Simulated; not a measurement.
A set of 12 reactions (hydrolysis), with CCSD(T)/CBS values in kJ/mol:

```tsv
reaction	ΔE
`C[O][GeH]([F])[F]` + H₂O → `[OH][GeH]([F])[F]` + CH₃OH	4.4
`CC(=O)OC1CCCCC1` + H₂O → `OC1CCCCC1` + `CC(=O)O`	-9.6
`N=CCS` + H₂O → `N=CCO` + H₂S	26.4
`N/C=C/[SiH3]` + H₂O → `O/C=C/[SiH3]` + NH₃	17.1
`NBCCN` + H₂O → `NBO` + `CCN`	-114.7
`C=C([SiH3])NBF` + H₂O → `OBF` + `C=C(N)[SiH3]`	-11.4
`C[C](=N)[InH][Cl]` + H₂O → `CC(=N)O` + `[Cl][InH2]`	-5.4
`CC(C)(C)[N]=[Nb]([CH3])([F])[Cl]` + H₂O → `CC(C)(C)O` + `[CH3][Nb](=[NH])([F])[Cl]`	50.9
`[SH][Al]([Cl])[Br]` + H₂O → `[OH][Al]([Cl])[Br]` + H₂S	-18.5
`[AlH2][BH]Cl` + H₂O → `OBCl` + `[AlH3]`	-168.4
`C[SiH](O)N[SiH2]O` + H₂O → `O[SiH2]N[SiH](O)O` + CH₄	-117.7
`CN[CH2][GeH3]` + H₂O → `[OH][GeH3]` + `CNC`	-34.3
```

Computed with an electronic-structure code on PBE0-D4/def2-TZVP structures; ΔE is electronic, products minus reactants. CCSD(T)/CBS is the MP2 limit (def2-TZVPP, def2-QZVPP) plus CCSD(T) − MP2 in def2-TZVPP, frozen cores. This one scheme is used for every species. Double bonds are as drawn, so ΔE can hold a change between cis and trans. Functionals use def2-TZVPP. B3LYP here is the variant with VWN-RPA as its local correlation; programs differ in this. def2 core potentials past Kr. For Br, Ge, In, Nb outer-core shells are correlated without core-valence functions, which leaves a few kJ/mol of doubt a bond. Scalar relativity is left out up to krypton. Each species was taken in one conformer, which may not be the lowest.

(1) Give the mean, mean absolute and largest difference (level minus CCSD(T)/CBS, kJ/mol) for: r2SCAN-D4, B3LYP-D4, ωB97X-V, ωB97M-V, B2PLYP, PBE, PBE0, B3LYP, SCS-MP2/def2-TZVPP, CCSD/def2-TZVPP, CCSD(T)/def2-TZVPP, MP2/def2-QZVPP, SCS-MP2/def2-QZVPP, MP2/CBS(def2). (Best estimate.)

The largest T1 diagnostic in the set is 0.020, for `[CH3][Nb](=[NH])([F])[Cl]` (customary mark 0.02).

CCSD(T)/CBS is a level of theory with its own doubt, and the functionals carry their triple-zeta basis error, so these figures describe this set and don't rank the functionals.

## Answers

(1) The program gave:
| level | mean | mean absolute | largest |
| --- | --- | --- | --- |
| r2SCAN-D4 | -8.6 | 8.6 | -20.4 |
| B3LYP-D4 | -7.0 | 7.0 | -13.1 |
| ωB97X-V | -9.0 | 9.0 | -26.9 |
| ωB97M-V | -8.1 | 8.1 | -21.5 |
| B2PLYP | -9.4 | 9.4 | -14.6 |
| PBE | -7.1 | 8.3 | -18.1 |
| PBE0 | -7.7 | 8.5 | -24.2 |
| B3LYP | -13.3 | 13.3 | -22.9 |
| SCS-MP2/def2-TZVPP | -4.4 | 6.2 | -12.2 |
| CCSD/def2-TZVPP | -6.0 | 6.0 | -12.9 |
| CCSD(T)/def2-TZVPP | -3.8 | 3.8 | -7.4 |
| MP2/def2-QZVPP | 1.9 | 4.1 | 23.0 |
| SCS-MP2/def2-QZVPP | -2.3 | 4.6 | 11.8 |
| MP2/CBS(def2) | 3.5 | 4.7 | 23.5 |

Wall-clock times of runs on species here (3 to 24 atoms): PBE0-D4/def2-TZVPP single point (36 runs), 0.2 to 11 s each on 2 to 6 threads, plus one NVIDIA H100 GPU for 5 of the runs; B97M-V/def2-TZVPP single point (31 runs), 0.55 to 19 s each on 2 to 6 threads, plus one NVIDIA H100 GPU for 3 of the runs; MP2/def2-QZVPP single point (25 runs), 4.5 to 50 s each on 2 to 6 threads, plus one NVIDIA H100 GPU for 5 of the runs; PBE0-D4/def2-TZVP vibrational analysis (28 runs), 0.8 s to 3.8 min each on 2 to 4 threads, plus one NVIDIA H100 GPU for one of the runs. They ran on various AMD EPYC, Arm Neoverse and Intel Xeon processors (where recorded). Some hosts and some GPUs were shared, so the times are rough. The program was a development build.
